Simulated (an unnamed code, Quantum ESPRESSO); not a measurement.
# honeycomb SnTe, layer by layer, part 2 of 8

What does each added layer of honeycomb SnTe bring in screening, and what does it do to the gap?

Quantum ESPRESSO 7.5; plane-wave DFT, PBE, GBRV ultrasoft pseudopotentials; geometry by the unnamed code with PAW datasets.

So far: The starting structure; Geometry from the unnamed code, 1 layer.

### Step 3. Self-consistent run, 1 layer: no field

The zero-field run is the reference. tefield and dipfield are on already, so that all runs share k-points and boundary.

Level of this step: plane-wave DFT, PBE, GBRV ultrasoft pseudopotentials (Quantum ESPRESSO 7.5).

Input file n1.f0.in:

```
&control
  prefix = 'n1.f0'
  outdir = './out'
  pseudo_dir = './pseudo'
  calculation = 'scf'
  tprnfor = .true.
  tefield = .true.
  dipfield = .true.
/
&system
  ibrav = 0
  nat = 2
  ntyp = 2
  ecutwfc = 40
  ecutrho = 200
  occupations = 'smearing'
  smearing = 'fd'
  degauss = 0.004
  edir = 3
  emaxpos = 0.97
  eopreg = 0.04
  eamp = 0.0
  nbnd = 14
/
&electrons
  conv_thr = 1e-09
  mixing_beta = 0.4
  electron_maxstep = 120
  mixing_mode = 'plain'
/
ATOMIC_SPECIES
  Te  127.6000  te_pbe_v1.uspp.F.UPF
  Sn  118.7100  sn_pbe_v1.4.uspp.F.UPF
CELL_PARAMETERS angstrom
  4.18419573113321 -0.00000000000000 0.00000000000000
  -2.09209786556660 3.62361979756776 -0.00000000000000
  0.00000000000000 -0.00000000000000 18.69000000000000
ATOMIC_POSITIONS crystal
  Te  0.666666666667 0.333333333333 0.454969784462
  Sn  0.333333333333 0.666666666667 0.545030215538
K_POINTS automatic
  6 6 1 0 0 0
```

Command:

```console
> OMP_NUM_THREADS=1 mpirun -n 4 pw.x -nk 2 -in n1.f0.in > n1.f0.out
```

The program printed:

```text
Program PWSCF v.7.5 starts
[citation notice left out]

     Parallel version (MPI & OpenMP), running on       4 processor cores
     Number of MPI processes:                 4
     Threads/MPI process:                     1

     MPI processes distributed on     1 nodes
[...]
Current dimensions of program PWSCF are:
     Max number of different atomic species (ntypx) = 10
     Max number of k-points (npk) =  40000
     Max angular momentum in pseudopotentials (lmaxx) =  4
     Presently no symmetry can be used with electric field

     K-points division:     npool     =       2
     R & G space division:  proc/nbgrp/npool/nimage =       2
     Subspace diagonalization in iterative solution of the eigenvalue problem:
     a serial algorithm will be used

     Parallelization info
     --------------------
     sticks:   dense  smooth     PW     G-vecs:    dense   smooth      PW
     Min         428     342    105                45652    32627    5791
     Max         431     343    106                45653    32628    5804
     Sum         859     685    211                91305    65255   11595

     Using Slab Decomposition

     bravais-lattice index     =            0
     lattice parameter (alat)  =       7.9070  a.u.
     unit-cell volume          =    1912.3198 (a.u.)^3
     number of atoms/cell      =            2
     number of atomic types    =            2
     number of electrons       =        20.00
     number of Kohn-Sham states=           14
     kinetic-energy cutoff     =      40.0000  Ry
     charge density cutoff     =     200.0000  Ry
     scf convergence threshold =      1.0E-09
     mixing beta               =       0.4000
     number of iterations used =            8  plain     mixing
     Exchange-correlation=  SLA  PW   PBX  PBC
                           (   1   4   3   4   0   0   0)

     celldm(1)=   7.906984  celldm(2)=   0.000000  celldm(3)=   0.000000
     celldm(4)=   0.000000  celldm(5)=   0.000000  celldm(6)=   0.000000

     crystal axes: (cart. coord. in units of alat)
               a(1) = (   1.000000  -0.000000   0.000000 )
               a(2) = (  -0.500000   0.866025  -0.000000 )
               a(3) = (   0.000000  -0.000000   4.466808 )

     reciprocal axes: (cart. coord. in units 2 pi/alat)
               b(1) = (  1.000000  0.577350  0.000000 )
               b(2) = (  0.000000  1.154701  0.000000 )
               b(3) = (  0.000000  0.000000  0.223874 )

     PseudoPot. # 1 for Te read from file:
     ./pseudo/te_pbe_v1.uspp.F.UPF
     Pseudo is Ultrasoft + core correction, Zval =  6.0
     Generated by new atomic code, or converted to UPF format
     Using radial grid of  891 points,  5 beta functions with:
                l(1) =   0
                l(2) =   0
                l(3) =   1
                l(4) =   1
                l(5) =   2
     Q(r) pseudized with  6 coefficients,  rinner =    1.800   1.800   1.800
                                                       1.800   1.800

     PseudoPot. # 2 for Sn read from file:
     ./pseudo/sn_pbe_v1.4.uspp.F.UPF
     Pseudo is Ultrasoft + core correction, Zval = 14.0
     Generated by new atomic code, or converted to UPF format
     Using radial grid of  891 points,  6 beta functions with:
                l(1) =   0
                l(2) =   0
                l(3) =   1
                l(4) =   1
                l(5) =   2
                l(6) =   2
     Q(r) pseudized with  8 coefficients,  rinner =    1.350   1.350   1.350
                                                       1.350   1.350

     atomic species   valence    mass     pseudopotential
     Te                6.00   127.60000     Te( 1.00)
     Sn               14.00   118.71000     Sn( 1.00)

     No symmetry found

   Cartesian axes

     site n.     atom                  positions (alat units)
         1        Te     tau(   1) = (   0.5000000   0.2886751   2.0322628  )
         2        Sn     tau(   2) = (  -0.0000000   0.5773503   2.4345455  )

     number of k points=    20  Fermi-Dirac smearing, width (Ry)=  0.0040
                       cart. coord. in units 2pi/alat
        k(    1) = (   0.0000000   0.0000000   0.0000000), wk =   0.0555556
        k(    2) = (   0.0000000   0.1924501   0.0000000), wk =   0.1111111
        k(    3) = (   0.0000000   0.3849002   0.0000000), wk =   0.1111111
        k(    4) = (   0.0000000  -0.5773503   0.0000000), wk =   0.0555556
        k(    5) = (   0.1666667   0.0962250   0.0000000), wk =   0.1111111
        k(    6) = (   0.1666667   0.2886751   0.0000000), wk =   0.1111111
        k(    7) = (   0.1666667   0.4811252   0.0000000), wk =   0.1111111
        k(    8) = (   0.1666667  -0.4811252   0.0000000), wk =   0.1111111
        k(    9) = (   0.1666667  -0.2886751   0.0000000), wk =   0.1111111
        k(   10) = (   0.1666667  -0.0962250   0.0000000), wk =   0.1111111
[...]
k(   20) = (  -0.5000000  -0.8660254   0.0000000), wk =   0.0555556

     Dense  grid:    91305 G-vectors     FFT dimensions: (  36,  36, 160)

     Smooth grid:    65255 G-vectors     FFT dimensions: (  32,  32, 144)

     Initial potential from superposition of free atoms

     starting charge      18.9997, renormalised to      20.0000

     negative rho (up, down):  2.431E-04 0.000E+00

     Adding external electric field

     Computed dipole along edir(3) :
        Dipole                1.0040 Ry au,          2.5520 Debye
        Dipole field          0.0066 Ry au,

        Potential amp.       -0.4474 Ry
        Total length         33.9062 bohr

     Starting wfcs are   13 randomized atomic wfcs +    1 random wfcs

     Self-consistent Calculation

     iteration #  1     ecut=    40.00 Ry     beta= 0.40
     Davidson diagonalization with overlap
     ethr =  1.00E-02,  avg # of iterations =  8.8

     negative rho (up, down):  6.303E-05 0.000E+00

     Adding external electric field

     Computed dipole along edir(3) :
        Dipole               -1.1435 Ry au,         -2.9064 Debye
        Dipole field         -0.0075 Ry au,

        Potential amp.        0.5096 Ry
        Total length         33.9062 bohr

     total energy              =    -185.39768122 Ry
     estimated scf accuracy    <       1.23715505 Ry

     iteration #  2     ecut=    40.00 Ry     beta= 0.40
[...]
negative rho (up, down):  2.906E-05 0.000E+00

[...]
Dipole                0.2081 Ry au,          0.5289 Debye
[...]
total energy              =    -185.47752921 Ry
     estimated scf accuracy    <       1.89242721 Ry

     iteration #  3     ecut=    40.00 Ry     beta= 0.40
[...]
negative rho (up, down):  1.012E-05 0.000E+00

[...]
Dipole                0.0645 Ry au,          0.1638 Debye
[...]
total energy              =    -185.75054322 Ry
     estimated scf accuracy    <       0.07155434 Ry

     iteration #  4     ecut=    40.00 Ry     beta= 0.40
[...]
negative rho (up, down):  1.442E-05 0.000E+00

[...]
Dipole                0.0583 Ry au,          0.1482 Debye
[...]
total energy              =    -185.76019976 Ry
     estimated scf accuracy    <       0.00466003 Ry

     iteration #  5     ecut=    40.00 Ry     beta= 0.40
[...]
negative rho (up, down):  2.789E-05 0.000E+00

[...]
Dipole                0.0805 Ry au,          0.2047 Debye
[...]
total energy              =    -185.76145345 Ry
     estimated scf accuracy    <       0.00062107 Ry

     iteration #  6     ecut=    40.00 Ry     beta= 0.40
[...]
negative rho (up, down):  4.217E-05 0.000E+00

[...]
Dipole                0.0878 Ry au,          0.2231 Debye
[...]
total energy              =    -185.76158619 Ry
     estimated scf accuracy    <       0.00006491 Ry

     iteration #  7     ecut=    40.00 Ry     beta= 0.40
[...]
negative rho (up, down):  4.892E-05 0.000E+00

[...]
Dipole                0.0849 Ry au,          0.2157 Debye
[...]
total energy              =    -185.76159912 Ry
     estimated scf accuracy    <       0.00001137 Ry

     iteration #  8     ecut=    40.00 Ry     beta= 0.40
[...]
negative rho (up, down):  4.919E-05 0.000E+00

[...]
Dipole                0.0875 Ry au,          0.2224 Debye
[...]
total energy              =    -185.76159496 Ry
     estimated scf accuracy    <       0.00002855 Ry

     iteration #  9     ecut=    40.00 Ry     beta= 0.40
[...]
negative rho (up, down):  5.008E-05 0.000E+00

[...]
Dipole                0.0875 Ry au,          0.2223 Debye
[...]
total energy              =    -185.76160235 Ry
     estimated scf accuracy    <       0.00000038 Ry

     iteration # 10     ecut=    40.00 Ry     beta= 0.40
[...]
negative rho (up, down):  5.105E-05 0.000E+00

[...]
Dipole                0.0870 Ry au,          0.2210 Debye
[...]
total energy              =    -185.76160213 Ry
     estimated scf accuracy    <       0.00000054 Ry

     iteration # 11     ecut=    40.00 Ry     beta= 0.40
[...]
negative rho (up, down):  5.145E-05 0.000E+00

[...]
Dipole                0.0872 Ry au,          0.2216 Debye
[...]
total energy              =    -185.76160230 Ry
     estimated scf accuracy    <       0.00000007 Ry

     iteration # 12     ecut=    40.00 Ry     beta= 0.40
[...]
negative rho (up, down):  5.169E-05 0.000E+00

[...]
Dipole                0.0872 Ry au,          0.2216 Debye
[...]
total energy              =    -185.76160231 Ry
     estimated scf accuracy    <          3.8E-09 Ry

     iteration # 13     ecut=    40.00 Ry     beta= 0.40
[...]
negative rho (up, down):  5.204E-05 0.000E+00

[...]
Dipole                0.0872 Ry au,          0.2217 Debye
[...]
End of self-consistent calculation

          k = 0.0000 0.0000 0.0000 (  8069 PWs)   bands (ev):

   -23.1919 -23.1919 -23.1378 -23.1378 -23.1240 -13.6639  -8.0486  -2.8077
    -2.5682  -2.5682  -0.4541   1.1569   1.1569   2.1119

          k = 0.0000 0.1925 0.0000 (  8136 PWs)   bands (ev):

   -23.1933 -23.1876 -23.1407 -23.1383 -23.1214 -13.4435  -8.0336  -3.9774
    -2.9500  -2.6814  -0.1268   1.1442   1.4569   2.4652

          k = 0.0000 0.3849 0.0000 (  8166 PWs)   bands (ev):

   -23.1964 -23.1788 -23.1462 -23.1394 -23.1162 -12.8950  -8.3355  -5.0092
    -3.5229  -2.9508  -0.6629   1.0426   1.5992   3.1515

          k = 0.0000-0.5774 0.0000 (  8174 PWs)   bands (ev):

   -23.1981 -23.1745 -23.1489 -23.1398 -23.1135 -12.5243  -8.7598  -4.9651
    -3.7551  -3.4857  -0.4508   0.5129   1.5487   3.0368

          k = 0.1667 0.0962 0.0000 (  8136 PWs)   bands (ev):

   -23.1933 -23.1876 -23.1407 -23.1383 -23.1214 -13.4435  -8.0336  -3.9774
    -2.9500  -2.6814  -0.1268   1.1442   1.4569   2.4652

          k = 0.1667 0.2887 0.0000 (  8168 PWs)   bands (ev):

   -23.1941 -23.1824 -23.1443 -23.1396 -23.1176 -13.0526  -8.1752  -4.6935
    -3.9481  -2.6990   0.0086   0.9367   1.5837   3.0129

[...]
the Fermi energy is    -1.6321 ev

!    total energy              =    -185.76160231 Ry
     estimated scf accuracy    <          6.1E-10 Ry
     smearing contrib. (-TS)   =      -0.00000000 Ry
     internal energy E=F+TS    =    -185.76160231 Ry

     The total energy is F=E-TS. E is the sum of the following terms:
     one-electron contribution =    -446.90271131 Ry
     hartree contribution      =     228.37683613 Ry
     xc contribution           =     -57.34121239 Ry
     ewald contribution        =      90.10543525 Ry
     electric field correction =       0.00005001 Ry

     convergence has been achieved in  13 iterations

     negative rho (up, down):  5.204E-05 0.000E+00

     Forces acting on atoms (cartesian axes, Ry/au):

     atom    1 type  1   force =     0.00000150   -0.00000056   -0.00046156
     atom    2 type  2   force =    -0.00000150    0.00000056    0.00046156

     Total force =     0.000653     Total SCF correction =     0.000108
     SCF correction compared to forces is large: reduce conv_thr to get better values

[...]
=------------------------------------------------------------------------------=
   JOB DONE.
=------------------------------------------------------------------------------=
[key lines of the parts left out:]
Dipole field          0.0006 Ry au,
```

This step gave:

```
free energy                          : -2527.4154 eV
Fermi energy                         : -1.632 eV
dipole along the normal              : 0.04616 e·Å
valence top, on the run's zero       : -2.568 eV
conduction bottom, on the run's zero : -0.6629 eV
gap by band count                    : 1.905 eV
```

The run needed 13 iterations to bring the estimated error under 1e-09 Ry; the largest force on any atom, held or free, is 0.01 eV/Å.

### Step 4. Potential by pp.x, 1 layer

The vacuum level is read from the electrostatic potential (plot_num = 11), averaged over planes.

Input file n1.f0.pot.in:

```
&inputpp
  prefix = 'n1.f0'
  outdir = './out'
  filplot = 'n1.f0.pot.dat'
  plot_num = 11
/
```

Command:

```console
> OMP_NUM_THREADS=1 mpirun -n 4 pp.x -in n1.f0.pot.in > n1.f0.pot.out
```

The program printed:

```text
[banner, memory and clock lines left out]
Program POST-PROC v.7.5 starts

          URL

     ./out/n1.f0.save/

     IMPORTANT: XC functional enforced from input :
     Exchange-correlation= PBE
                           (   1   4   3   4   0   0   0)
     Any further DFT definition will be discarded
     Please, verify this is what you really want

     negative rho (up, down):  5.204E-05 0.000E+00

     Adding external electric field

     Computed dipole along edir(3) :
        Dipole                0.0872 Ry au,          0.2217 Debye
        Dipole field          0.0006 Ry au,

        Potential amp.       -0.0389 Ry
        Total length         33.9062 bohr

     Calling punch_plot, plot_num =  11

     Adding external electric field

     Computed dipole along edir(3) :
        Dipole                0.0872 Ry au,          0.2217 Debye
        Dipole field          0.0006 Ry au,

        Potential amp.       -0.0389 Ry
        Total length         33.9062 bohr

     Writing data to file  n1.f0.pot.dat
     Message from routine chdens:
     namelist plot not found or invalid, exiting
```

This step gave:

| Quantity | Value |
| --- | --- |
| slope of the potential above | 1.61e-4 eV/Å |
| upper vacuum line continued to the top atoms, over the valence top | 5.009 eV |
| slope of the potential below | -6.02e-5 eV/Å |
| lower vacuum line continued to the bottom atoms, over the valence top | 5.561 eV |
| vacuum level at the upper face over the valence top of the mesh | 5.010 eV |
| vacuum level at the lower face over the valence top of the mesh | 5.561 eV |

Electrostatic potential energy of an electron, with the sawtooth; zero at the highest filled level of the SCF mesh. Table of potential energy, planar mean by z:

| z (Å) | potential energy, planar mean (eV) |
| --- | --- |
| 0.0 | 5.42 |
| 0.5 | 5.56 |
| 1.0 | 5.56 |
| 1.5 | 5.56 |
| 2.0 | 5.56 |
| 2.5 | 5.56 |
| 3.0 | 5.56 |
| 3.5 | 5.56 |
| 4.0 | 5.56 |
| 4.5 | 5.56 |
| 5.0 | 5.56 |
| 5.5 | 5.55 |
| 6.0 | 5.51 |
| 6.5 | 5.37 |
| 7.0 | 4.82 |
| 7.5 | 2.87 |
| 8.0 | 9.33 |
| 8.5 | 17.1 |
| 9.0 | 7.77 |
| 9.5 | -3.78 |
| 10.0 | -7.97 |
| 10.5 | -6.50 |
| 11.0 | 0.102 |
| 11.5 | 3.60 |
| 12.0 | 4.60 |
| 12.5 | 4.89 |
| 13.0 | 4.98 |
| 13.5 | 5.00 |
| 14.0 | 5.01 |
| 14.5 | 5.01 |
| 15.0 | 5.01 |
| 15.5 | 5.01 |
| 16.0 | 5.01 |
| 16.5 | 5.01 |
| 17.0 | 5.01 |
| 17.5 | 5.01 |
| 18.0 | 5.01 |
| 18.5 | 5.28 |

### Step 5. Ground state, 1 layer: field 0.1 V/Å

eamp is the field in Hartree atomic units (1 a.u. = 51.42 V/Å). With dipfield on, it is the field in the vacuum beside an isolated sheet. The run starts from the density of the one before.

n1.f1.in is the input of step 3 with these lines changed:

```diff
@@ -1,3 +1,3 @@
 &control
-  prefix = 'n1.f0'
+  prefix = 'n1.f1'
   outdir = './out'
@@ -21,3 +21,3 @@
   eopreg = 0.04
-  eamp = 0.0
+  eamp = 0.00194469
   nbnd = 14
@@ -29,2 +29,3 @@
   mixing_mode = 'plain'
+  startingpot = 'file'
 /
```

Command:

```console
> cp -r out/n1.f0.save out/n1.f1.save
> OMP_NUM_THREADS=1 mpirun -n 4 pw.x -nk 2 -in n1.f1.in > n1.f1.out
```

The program printed:

```text
[banner, memory and clock lines left out]
Program PWSCF v.7.5 starts
[...]
number of electrons       =        20.00
     number of Kohn-Sham states=           14
     kinetic-energy cutoff     =      40.0000  Ry
     charge density cutoff     =     200.0000  Ry
[...]
number of k points=    20  Fermi-Dirac smearing, width (Ry)=  0.0040
[...]
Dense  grid:    91305 G-vectors     FFT dimensions: (  36,  36, 160)
[...]
The initial density is read from file :
[...]
negative rho (up, down):  5.204E-05 0.000E+00
[...]
Starting wfcs are   13 randomized atomic wfcs +    1 random wfcs
[...]
negative rho (up, down):  5.223E-05 0.000E+00
[...]
estimated scf accuracy    <       0.00649317 Ry
[...]
negative rho (up, down):  5.175E-05 0.000E+00
[...]
estimated scf accuracy    <       0.03244052 Ry
[...]
negative rho (up, down):  5.179E-05 0.000E+00
[...]
estimated scf accuracy    <       0.00001187 Ry
[...]
negative rho (up, down):  5.198E-05 0.000E+00
[...]
estimated scf accuracy    <       0.00001252 Ry
[...]
negative rho (up, down):  5.221E-05 0.000E+00
[...]
estimated scf accuracy    <       0.00000093 Ry
[...]
negative rho (up, down):  5.234E-05 0.000E+00
[...]
estimated scf accuracy    <       0.00000011 Ry
[...]
negative rho (up, down):  5.238E-05 0.000E+00
[...]
estimated scf accuracy    <       0.00000002 Ry
[...]
negative rho (up, down):  5.237E-05 0.000E+00
[...]
estimated scf accuracy    <       0.00000002 Ry
[...]
negative rho (up, down):  5.237E-05 0.000E+00
[...]
estimated scf accuracy    <          2.3E-09 Ry
[...]
negative rho (up, down):  5.237E-05 0.000E+00
[...]
Computed dipole along edir(3) :
        Dipole                0.1585 Ry au,          0.4028 Debye
        Dipole field          0.0010 Ry au,
        E field amplitude [Ha a.u.]:  1.9447E-03
        Potential amp.        0.0613 Ry
        Total length         33.9062 bohr
[...]
the Fermi energy is    -1.6099 ev
!    total energy              =    -185.76207994 Ry
     estimated scf accuracy    <          7.3E-11 Ry
     smearing contrib. (-TS)   =      -0.00000000 Ry
     internal energy E=F+TS    =    -185.76207994 Ry
[...]
one-electron contribution =    -446.87364076 Ry
     hartree contribution      =     228.34875671 Ry
     xc contribution           =     -57.34217983 Ry
     ewald contribution        =      90.10543525 Ry
     electric field correction =      -0.00045133 Ry
     convergence has been achieved in  10 iterations
     negative rho (up, down):  5.237E-05 0.000E+00
[...]
Total force =     0.001249     Total SCF correction =     0.000049
[...]
```

Read from the output:

- free energy: -2527.4219 eV
- Fermi energy: -1.610 eV
- dipole along the normal: 0.08386 e·Å
- valence top, on the run's zero: -2.549 eV
- conduction bottom, on the run's zero: -0.6379 eV
- gap by band count: 1.911 eV

### Step 6. Electrostatic potential, 1 layer

Input file n1.f1.pot.in:

```
&inputpp
  prefix = 'n1.f1'
  outdir = './out'
  filplot = 'n1.f1.pot.dat'
  plot_num = 11
/
```

Command:

```console
> OMP_NUM_THREADS=1 mpirun -n 4 pp.x -in n1.f1.pot.in > n1.f1.pot.out
```

Numbers from this step:

- slope of the potential above: 0.1001 eV/Å
- upper vacuum line continued to the top atoms, over the valence top: 4.862 eV
- slope of the potential below: 0.09992 eV/Å
- lower vacuum line continued to the bottom atoms, over the valence top: 5.694 eV

The slope in the vacuum is 0.100 eV/Å for an applied 0.10 V/Å, as it should be.

(Continued in part 3 of 8.)

[Logs are printed without paths, hosts, clocks, repeated set-up lines and the standing remarks that a program may print on its own settings, such as how far it seeks lower states.]

[Hosts, paths, dates, database ids (printed as entryN), source tags and the programs' standing remarks are cut or masked in the printed files.]

[Maps of the electrostatic potential energy from the unnamed code leave out the sawtooth potential of an applied field or a dipole correction, so their vacuum need not be flat; planar profiles and work functions include it.]
